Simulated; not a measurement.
Run on Sn (square monolayer): DFT, PBE, PAW with the program's default frozen-core files, scalar-relativistic. This run: cell and atoms relaxed in the plane.

The start is a guessed cell of a prototype that needn't be stable.

Command: `dft run input.yaml --threads 1 --pin off --max-ram 3584MiB --backend cpu --events-out ev --progress --plain --runs-dir out` It took 13 s on 1 thread of Intel(R) Xeon(R) Platinum 8259CL CPU @ 2.50GHz (Skylake/Cascade Lake) (shared host), peak memory 0.47 GiB.

```yaml
crystal:
  lattice:
    - [2.78, 0.0, 0.0]
    - [0.0, 2.78, 0.0]
    - [0.0, 0.0, 22.0]
  atoms:
    - { symbol: Sn, position: [0.0, 0.0, 0.5] }
  periodic: [true, true, false]
kpoints:
  mp_grid: { grid: [11, 11, 1] }
scf:
  occupations: { method: fermi_dirac, width: 0.02 }
hamiltonian:
  xc: pbe
  pseudopotentials: { kind: paw }
output:
  forces: true
  stress: true
relax:
  f_tol: 0.01
  max_steps: 60
  cell: {}
```

Output:

```
Warning: crystal.periodic: the lattice vector that does not repeat stood 0.000° off the slab's normal, 22.000 Å along it as the deck builds it. The run solves the slab on a vector along the normal, 23.800 Å long, with every atom where it was (on the deck's vector they left 22.00 Å outside them, and the widest stretch free of ions among them is 0.00 Å). A fractional position that the run reports is one of the run's cell, which starts as this one, and not of the deck's: it goes into a deck with that cell's vectors. The slab on that cell runs as it stands in a deck that lists each atom with its symbol and moment, types crystal.periodic and leaves out crystal.checkpoint, crystal.saddle_side, crystal.structure_sha256, crystal.space_group, crystal.setting, crystal.reduce_to_primitive, crystal.supercell, crystal.defects and each atom's wyckoff. Where those keys changed the vectors of the plane, lay the indices of each lattice_plane and lattice_line anew on these rows. Along the normal they count this vector already. An outside_sphere can name other atoms there (type this run's as sites). In the order of the run's atom list the slab is: crystal.lattice: [[2.78, 0.0, 0.0], [0.0, 2.78, 0.0], [0.0, 0.0, 23.8]]; position: [0.0, 0.0, 0.4621848739495798];
crystal.periodic: the lattice vector that does not repeat stood 0.000° off the slab's normal, 22.000 Å along it as the deck builds it. The run solves the slab on a vector along the normal, 23.800 Å long, with every atom where it was (on the deck's vector they left 22.00 Å outside them, and the widest stretch free of ions among them is 0.00 Å). A fractional position that the run reports is one of the run's cell, which starts as this one, and not of the deck's: it goes into a deck with that cell's vectors. The slab on that cell runs as it stands in a deck that lists each atom with its symbol and moment, types crystal.periodic and leaves out crystal.checkpoint, crystal.saddle_side, crystal.structure_sha256, crystal.space_group, crystal.setting, crystal.reduce_to_primitive, crystal.supercell, crystal.defects and each atom's wyckoff. Where those keys changed the vectors of the plane, lay the indices of each lattice_plane and lattice_line anew on these rows. Along the normal they count this vector already. An outside_sphere can name other atoms there (type this run's as sites). In the order of the run's atom list the slab is: crystal.lattice: [[2.78, 0.0, 0.0], [0.0, 2.78, 0.0], [0.0, 0.0, 23.8]]; position: [0.0, 0.0, 0.4621848739495798];
Engine: dft
Pseudopotentials: kind: paw
Pseudopotential: Sn, paw, valence charge 14, recommended cutoff 420 eV (normal), Sn.paw
Functional definition: PBE
  parameter kappa = 0.804
  parameter beta = 0.06672455060314922
  exchange = pbe_x(kappa = kappa, mu = beta*pi^2/3)
  correlation = pbe_c(beta = beta)
Crystal: 1 atoms, lattice volume = 183.936 Å³
Basis set: ecut = 420 eV, 3659 PW (Γ), exchange–correlation on 40×40×320 points (8 copies of the dense FFT grid, shifted against one another)
Bands: 11, of which v1, the nominal top of the filled ones, is band 7 counted from 1 (6 counted from 0)
Symmetry: 16 space group operations
Space group: P4/mmm (ITA 123), of the structure as read, at distance tolerance 5.7e-5 Å
k-points: 21 of 121
Non-local potential: Sn, projectors of the file, l = 0: 2, l = 1: 2, l = 2: 2, l = 3: 2
PAW form: soft (Blöchl's): semilocal exchange-correlation on the pseudo side does not see the compensation charge
PAW one-centre angular grid: Sn, 590 points (default); XC on 64 Gauss nodes
Initial density: superposition of atomic densities (neutral atoms: chi_scale 0, normalization atom), corrected by the library's trained network
Initial wavefunctions: pseudopotential atomic-orbital guess
Functional: x = pbe(κ = 0.804, μ = 0.2195149727645171), c = pbe(β = 0.06672455060314922)
SCF iter   1: F=—  HF=-6023.520877 eV  |F-HF|=—  |Δ(HF+E_count)|=         —  Δρ=1.13e-3  dr2=4.29e-3  ethr=1.77e-3  ⟨swp⟩=12.3  Hψ=2436  notcnv=0
preconditioner: auto → LDOS  [insulator: Δε(μ)=0.179 eV  Ē_g=21.414 eV  σ=0.020 eV  W_gap=0.98  n_scr=12 (ndim 8)  ℏωp=10.2 eV  f_vac=0.784  D(μ)=0.11/eV (n_scr^D=2)  ε∞_Penn≈1.2  β→1.0]
SCF iter   2: F=—  HF=-6023.521786 eV  |F-HF|=—  |Δ(HF+E_count)|=   9.09e-4  Δρ=2.69e-4  dr2=1.40e-4  ethr=3.06e-5  ⟨swp⟩=5.6  Hψ=842  notcnv=0
SCF iter   3: F=—  HF=-6023.521881 eV  |F-HF|=—  |Δ(HF+E_count)|=   9.48e-5  Δρ=3.97e-5  dr2=3.33e-6  ethr=1.00e-6  ⟨swp⟩=3.5  Hψ=555  notcnv=0
SCF iter   4: F=—  HF=-6023.521880 eV  |F-HF|=—  |Δ(HF+E_count)|=   6.23e-7  Δρ=2.01e-5  dr2=5.09e-7  ethr=2.38e-8  ⟨swp⟩=3.3  Hψ=563  notcnv=0
iter 5 did not close the SCF: its close was put off for the readings that it lacked (scf_convergence_deferred on its scf_iter line)
SCF iter   5: F=-6023.521880 eV  HF=-6023.521880 eV  |F-HF|=1.02e-7  |Δ(HF+E_count)|=   7.24e-8  Δρ=3.70e-6  dr2=1.95e-8  ethr=3.63e-9  ⟨swp⟩=2.7  Hψ=511  notcnv=0
SCF iter   6: F=-6023.521880 eV  HF=-6023.521880 eV  |F-HF|=5.69e-9  |Δ(HF+E_count)|=   1.06e-7  Δρ=4.31e-7  dr2=2.51e-10  ethr=1.39e-10  ⟨swp⟩=3.9  Hψ=1154  notcnv=0
SCF 1 converged in 6 iterations: F = -6023.521880 eV  dr2 = 2.51e-10
  greatest PAW one-centre occupation: 0.991 electrons in one spin orbital (limit 2), on the Sn atom at site 0 (counted from 0), in its partial waves of l = 2
relax step   1: F+E_penalty+E_count = -6023.52188005 eV  Δ(F+E_penalty+E_count) = +0.000e0 eV  max|allowed force component| = 0.000e0 eV/Å  Δτ_max = 0.0000 Å  P = +5.078 N/m  Ω = 183.936 Å³  fix = [c, alpha, beta]  reactions: c +0.000 N/m  (6 SCF iters, dr2 threshold 1.00e-7 eV, accepted)
Crystal: 1 atoms, lattice volume = 202.307 Å³
Basis set: ecut = 420 eV, 3907 PW (Γ), exchange–correlation on 40×40×320 points (8 copies of the dense FFT grid, shifted against one another)
Initial density: handed on by an earlier stage of this run
Initial wavefunctions: those handed on with the density
iter 1 solved again at ethr=3.53e-5 eV; its pass at ethr=3.10e-3 eV (dr2=4.94e-3 eV) is discarded
SCF iter   1: F=—  HF=-6023.663057 eV  |F-HF|=—  |Δ(HF+E_count)|=         —  Δρ=1.51e-3  dr2=4.97e-3  ethr=3.53e-5  ⟨swp⟩=2.7  Hψ=2732  notcnv=0
preconditioner: auto → LDOS  [insulator: Δε(μ)=0.115 eV  Ē_g=8.702 eV  σ=0.020 eV  W_gap=0.89  n_scr=12 (ndim 8)  ℏωp=5.2 eV  f_vac=0.784  D(μ)=0.34/eV (n_scr^D=4)  ε∞_Penn≈1.4  β→1.0]
SCF iter   2: F=—  HF=-6023.662335 eV  |F-HF|=—  |Δ(HF+E_count)|=   7.22e-4  Δρ=4.87e-4  dr2=3.76e-4  ethr=3.53e-5  ⟨swp⟩=3.0  Hψ=469  notcnv=0
SCF iter   3: F=—  HF=-6023.662357 eV  |F-HF|=—  |Δ(HF+E_count)|=   2.18e-5  Δρ=2.81e-4  dr2=1.18e-4  ethr=2.69e-6  ⟨swp⟩=3.0  Hψ=585  notcnv=0
SCF iter   4: F=—  HF=-6023.662282 eV  |F-HF|=—  |Δ(HF+E_count)|=   7.53e-5  Δρ=2.39e-5  dr2=1.92e-6  ethr=8.42e-7  ⟨swp⟩=3.0  Hψ=519  notcnv=0
SCF iter   5: F=—  HF=-6023.662284 eV  |F-HF|=—  |Δ(HF+E_count)|=   1.62e-6  Δρ=4.14e-6  dr2=2.58e-8  ethr=7.14e-10  ⟨swp⟩=5.7  Hψ=1321  notcnv=0
SCF iter   6: F=-6023.662284 eV  HF=-6023.662284 eV  |F-HF|=3.47e-9  |Δ(HF+E_count)|=   1.03e-7  Δρ=4.44e-7  dr2=3.67e-10  ethr=1.84e-10  ⟨swp⟩=3.0  Hψ=832  notcnv=0
SCF 2 converged in 6 iterations: F = -6023.662284 eV  dr2 = 3.67e-10
relax step   2: F+E_penalty+E_count = -6023.66228368 eV  Δ(F+E_penalty+E_count) = -1.404e-1 eV  max|allowed force component| = 0.000e0 eV/Å  Δτ_max = 0.0000 Å  P = +1.363 N/m  Ω = 202.307 Å³  energy of the carried Pulay correction = -8.544e-4 eV  fix = [c, alpha, beta]  reactions: c +0.000 N/m  (6 SCF iters, dr2 threshold 1.00e-7 eV, accepted)
Crystal: 1 atoms, lattice volume = 209.740 Å³
[... lines left out ...]
iter 1 solved again at ethr=1.03e-6 eV; its pass at ethr=3.10e-3 eV (dr2=1.45e-4 eV) is discarded
SCF iter   1: F=—  HF=-6023.676003 eV  |F-HF|=—  |Δ(HF+E_count)|=         —  Δρ=4.23e-5  dr2=6.69e-7  ethr=1.03e-6  ⟨swp⟩=5.1  Hψ=3156  notcnv=0
preconditioner: auto → none  [insulator: Δε(μ)=0.248 eV  Ē_g=8.607 eV  σ=0.020 eV  W_gap=1.00  n_scr=12 (ndim 8)  ℏωp=5.1 eV  f_vac=0.781  D(μ)=0.02/eV (n_scr^D=0)  ε∞_Penn≈1.4]
SCF iter   2: F=—  HF=-6023.676008 eV  |F-HF|=—  |Δ(HF+E_count)|=   4.99e-6  Δρ=1.91e-5  dr2=1.45e-7  ethr=4.78e-9  ⟨swp⟩=3.0  Hψ=481  notcnv=0
SCF iter   3: F=—  HF=-6023.676008 eV  |F-HF|=—  |Δ(HF+E_count)|=   4.21e-7  Δρ=4.43e-6  dr2=7.40e-9  ethr=1.04e-9  ⟨swp⟩=2.8  Hψ=375  notcnv=0
SCF iter   4: F=—  HF=-6023.676008 eV  |F-HF|=—  |Δ(HF+E_count)|=   3.01e-8  Δρ=6.25e-7  dr2=2.91e-10  ethr=5.28e-11  ⟨swp⟩=2.8  Hψ=428  notcnv=0
SCF iter   5: F=-6023.676008 eV  HF=-6023.676008 eV  |F-HF|=1.82e-12  |Δ(HF+E_count)|=  4.91e-10  Δρ=6.20e-8  dr2=4.13e-12  ethr=1.00e-12  ⟨swp⟩=7.8  Hψ=1544  notcnv=0
SCF 5 converged in 5 iterations: F = -6023.676008 eV  dr2 = 4.13e-12
relax step   5: F+E_penalty+E_count = -6023.67600820 eV  Δ(F+E_penalty+E_count) = -7.644e-4 eV  max|allowed force component| = 0.000e0 eV/Å  Δτ_max = 0.0000 Å  P = -0.006 N/m  Ω = 210.049 Å³  fix = [c, alpha, beta]  reactions: c +0.000 N/m  stress off target by 5.59e-3 N/m on what of the cell is left free  SCF on the basis re-selected at this cell (its energy is not comparable with the rows above)  (5 SCF iters)
basis re-selected at this cell: Δ(F+E_penalty+E_count) = -7.644e-4 eV, ΔP = -0.011 N/m vs the last step (what re-selecting the basis moved, of the pressure what is left beyond the Pulay correction that the steps carried, after the strain that the cell walked since its last selection, with what the two solves' SCF thresholds leave and, on support functions, any second-order correction that the steps lacked; it is no measure of the basis error at this ecutwfc). This SCF's stress stands 5.59e-3 N/m from its target on what of the cell is left free (relax.cell.stress_2d_tol is 5.00e-2 N/m) and its largest allowed force component is 0.00e0 eV/Å (relax.f_tol is 1.00e-2 eV/Å): within both
SCF converged after 5 iterations
Free energy (F): -6023.676008 eV
Harris-Foulkes:  -6023.676008 eV  (|F-HF|=1.82e-12)
Internal energy: -6023.675962 eV  (E = F + TS)
E sigma→0 (E₀):  -6023.675985 eV
Entropy (-TS):   -0.000046 eV (-0.046 meV/atom)
Fermi energy:    -4.304634 eV
--- Per-component energies (eV) ---
  E_band       = -290.136614
  E_kinetic    = 185.596932
  E_local      = -11574.502977  (includes V_loc(G=0)·N_el)
  E_nonlocal   = -32.508393
  E_hartree    = 5790.196984
  E_xc         = -381.831111
  E_vxc        = -94.939132  (∫ρ·V_xc dr)
  E_paw        = -4135.603960  (= ΣΔE_a)
  E_vpaw       = -354.177009  (= ΣTr[D̂ρ^β])
  E_aug_tail   = -0.000000  (compensation charges beyond the density's cutoff)
  E_ewald      = 4124.976563
  E_smearing   = -0.000046  (= −TS)
  E_closure    = 0.000000  (closes the sum)
  Σ components = -6023.676008   (vs F -6023.676008, Δ=0.00e0)
--- Forces (eV/Å), atoms counted from 1 ---
  atom   1  Sn     0.00000000    -0.00000000     0.00000000
  max |Σ_I F_I| component: 5.92e-31 eV/Å
--- 2D stress c σ (N/m, compression-positive) ---
       -0.005586       0.000000       0.000000
        0.000000      -0.005586       0.000000
        0.000000       0.000000       0.000000
  P = ½ c Tr σ = -0.0056 N/m
--- Relaxed structure (4 steps of the walk, 4 accepted, 1 SCFs on fresh bases) ---
  F+E_penalty+E_count = -6023.67600820 eV   max|allowed force component| = 0.000e0 eV/Å   (the final SCF, on the basis selected at the relaxed cell)
  cell:  # Å, volume = 210.0491 Å³
    - [2.9707898471815435, 3.530430770280863e-34, 0.0]
    - [3.530430770280863e-34, 2.9707898471815435, 0.0]
    - [0.0, 0.0, 23.8]
  atoms:
    - { symbol: Sn, position: [0.0, 0.0, 0.46218487394957986] }
```

Next run, as changes to the input before:

```diff
   lattice:
-    - [2.78, 0.0, 0.0]
-    - [0.0, 2.78, 0.0]
-    - [0.0, 0.0, 22.0]
+    - [2.9707898472, 0.0, 0.0]
+    - [0.0, 2.9707898472, 0.0]
+    - [0.0, 0.0, 16.0]
   atoms:
-  periodic: [true, true, false]
 kpoints:
-  mp_grid: { grid: [11, 11, 1] }
+  mp_grid: { grid: [10, 10, 1] }
+  band_path:
+    path:
+      - [0.0, 0.0, 0.0]
+      - [0.0, 0.5, 0.0]
+      - [0.5, 0.5, 0.0]
+      - [0.0, 0.0, 0.0]
+      - [0.0, 0.0, 0.5]
+      - [0.0, 0.5, 0.5]
+      - [0.5, 0.5, 0.5]
+      - [0.0, 0.0, 0.5]
+      - [0.0, 0.5, 0.0]
+    npoints: 8
 scf:
   stress: true
-relax:
-  f_tol: 0.01
-  max_steps: 60
-  cell: {}
+  eigenvalues: true
+  populations: true
+efield:
+  axis: 3
+  amplitude: 0
+  dipole_correction: true
```

Results part of the output:

```
SCF 1 converged in 6 iterations: F = -6023.624305 eV  dr2 = 7.76e-9
  greatest PAW one-centre occupation: 0.991 electrons in one spin orbital (limit 2), on the Sn atom at site 0 (counted from 0), in its partial waves of l = 2
NSCF: frozen V_eff on 65 k-points
efield: sawtooth ramp at fractional position 0.9500 (kept from the solve that this one continues, or follows in the run), width 0.1000; the density the first Hamiltonian is built on has a dipole p = -0.000 e·Å; the dipole correction subtracts the counter field D = -8.55e-8 V/Å, which shifts the + side's vacuum level by +0.00 eV against the − side's; the planar-averaged density in the ramp window peaks in size at 4.6e-7 e/Å³
SCF converged after 6 iterations
Free energy (F): -6023.624305 eV
Harris-Foulkes:  -6023.624305 eV  (|F-HF|=1.86e-8)
Internal energy: -6023.622907 eV  (E = F + TS)
E sigma→0 (E₀):  -6023.623606 eV
Entropy (-TS):   -0.001398 eV (-1.398 meV/atom)
Fermi energy:    -1.286741 eV
Dipole field:    D = 0.000001 V/Å  (p = 0.000000 e·Å, saw-weighted, corrected)
Work function:   Φ+ = 4.1954 eV   Φ− = 4.1955 eV
Levels:          The Fermi level and band energies are counted from a zero that moves with the ramp; work functions are not
--- Per-component energies (eV) ---
  E_band       = -249.379040
  E_kinetic    = 185.572108
  E_local      = -5017.956773  (includes V_loc(G=0)·N_el)
  E_nonlocal   = -32.495446
  E_hartree    = 2532.322804
  E_xc         = -381.784431
  E_vxc        = -94.883587  (∫ρ·V_xc dr)
  E_paw        = -4135.663787  (= ΣΔE_a)
  E_vpaw       = -354.264926  (= ΣTr[D̂ρ^β])
  E_aug_tail   = -0.000000  (compensation charges beyond the density's cutoff)
  E_efield     = 0.000000  (sawtooth field / dipole correction)
  E_vefield    = 0.000000  (∫n·V_field dr)
  E_ewald      = 826.382617
  E_smearing   = -0.001398  (= −TS)
  E_closure    = -0.000000  (closes the sum)
  Σ components = -6023.624305   (vs F -6023.624305, Δ=0.00e0)
--- Forces (eV/Å), atoms counted from 1 ---
  atom   1  Sn    -0.00000000     0.00000000    -0.00000041
  max |Σ_I F_I| component: 4.09e-7 eV/Å
--- Stress (GPa, compression-positive) ---
       -0.015972       0.000000      -0.000000
        0.000000      -0.015972       0.000000
       -0.000000       0.000000       0.000037
  P = ⅓ Tr σ = -0.0106 GPa (-0.106 kbar)
--- Band table (eV; the first three rows and the last of 21) ---
  k-point 0: bands = ["-23.0405", "-22.9108", "-22.6741", "-22.6741", "-22.5436", "-11.0039", "-3.4094", "1.6995", "2.7936", "3.2239", "5.2692"]
  k-point 1: bands = ["-23.0146", "-22.8953", "-22.6893", "-22.6728", "-22.5562", "-10.8317", "-3.2311", "1.8660", "2.9633", "3.3923", "4.0568"]
  k-point 2: bands = ["-22.9721", "-22.8286", "-22.7289", "-22.6696", "-22.5890", "-10.3129", "-2.7093", "1.1968", "2.3667", "3.4673", "3.8999"]
  k-point 20: bands = ["-22.8549", "-22.8097", "-22.8097", "-22.6651", "-22.3857", "-3.4673", "-2.3449", "-2.3449", "2.6625", "2.9111", "6.8089"]
--- Löwdin populations: 1 site ---
  site symbol       q [e]
     0     Sn     13.9603
  spilling = 0.002835 (of n_electrons = 14.000000)
```

Next run (field of 0.1 V/Å along the normal), as changes to the input before:

```diff
   eigenvalues: true
-  populations: true
 efield:
   axis: 3
-  amplitude: 0
+  amplitude: 0.1
   dipole_correction: true
```

Command: `dft run input.yaml --threads 1 --pin off --max-ram 3584MiB --backend cpu --events-out ev --progress --plain --runs-dir out` It took 6.3 s on 1 thread of Intel(R) Xeon(R) Platinum 8259CL CPU @ 2.50GHz (Skylake/Cascade Lake), on a shared host, peak memory 0.39 GiB.

Results part of the output:

```
SCF 1 converged in 7 iterations: F = -6023.625192 eV  dr2 = 9.93e-8
  greatest PAW one-centre occupation: 0.991 electrons in one spin orbital (limit 2), on the Sn atom at site 0 (counted from 0), in its partial waves of l = 2
NSCF: frozen V_eff on 65 k-points
efield: sawtooth ramp at fractional position 0.9500 (kept from the solve that this one continues, or follows in the run), width 0.1000; the density the first Hamiltonian is built on has a dipole p = 0.018 e·Å; the dipole correction subtracts the counter field D = 2.28e-2 V/Å, which shifts the + side's vacuum level by -0.36 eV against the − side's; the planar-averaged density in the ramp window peaks in size at 6.6e-7 e/Å³
SCF converged after 7 iterations
Free energy (F): -6023.625192 eV
Harris-Foulkes:  -6023.625192 eV  (|F-HF|=1.51e-7)
Internal energy: -6023.623794 eV  (E = F + TS)
E sigma→0 (E₀):  -6023.624493 eV
Entropy (-TS):   -0.001398 eV (-1.398 meV/atom)
Fermi energy:    -1.287729 eV
Dipole field:    D = 0.022651 V/Å  (p = 0.017676 e·Å, saw-weighted, corrected)
Work function:   not extracted (applied field tilts the vacuum); planar V_es + V_field profile in the machine report
Levels:          The Fermi level and band energies are counted from a zero that moves with the ramp; work functions are not
--- Per-component energies (eV) ---
  E_band       = -249.393852
  E_kinetic    = 185.571495
  E_local      = -5017.943832  (includes V_loc(G=0)·N_el)
  E_nonlocal   = -32.495360
  E_hartree    = 2532.310835
  E_xc         = -381.784104
  E_vxc        = -94.883143  (∫ρ·V_xc dr)
  E_paw        = -4135.663877  (= ΣΔE_a)
  E_vpaw       = -354.265144  (= ΣTr[D̂ρ^β])
  E_aug_tail   = -0.000000  (compensation charges beyond the density's cutoff)
  E_efield     = -0.001567  (sawtooth field / dipole correction)
  E_vefield    = -0.001367  (∫n·V_field dr)
  E_ewald      = 826.382617
  E_smearing   = -0.001398  (= −TS)
  E_closure    = -0.000000  (closes the sum)
  Σ components = -6023.625192   (vs F -6023.625192, Δ=0.00e0)
--- Forces (eV/Å), atoms counted from 1 ---
  atom   1  Sn     0.00000000    -0.00000000     0.00006751
  max |Σ_I F_I| component: 6.75e-5 eV/Å
--- Stress (GPa, compression-positive) ---
       -0.015009       0.000000      -0.000000
        0.000000      -0.015009       0.000000
       -0.000000       0.000000      -0.000011
  P = ⅓ Tr σ = -0.0100 GPa (-0.100 kbar)
--- Band table (eV; the first three rows and the last of 21) ---
  k-point 0: bands = ["-23.0416", "-22.9119", "-22.6752", "-22.6752", "-22.5447", "-11.0048", "-3.4104", "1.6693", "2.7579", "3.2395", "5.3061"]
  k-point 1: bands = ["-23.0157", "-22.8963", "-22.6904", "-22.6739", "-22.5573", "-10.8327", "-3.2321", "1.8361", "2.9271", "3.4083", "4.0557"]
  k-point 2: bands = ["-22.9732", "-22.8296", "-22.7299", "-22.6706", "-22.5901", "-10.3139", "-2.7103", "1.1958", "2.3373", "3.4311", "3.9150"]
  k-point 20: bands = ["-22.8560", "-22.8108", "-22.8108", "-22.6662", "-22.3868", "-3.4682", "-2.3459", "-2.3459", "2.6617", "2.9102", "6.8073"]
```

Spin–orbit coupling is left out, which matters for the heavy atoms. Where bands touch without spin–orbit coupling, it can open a gap.
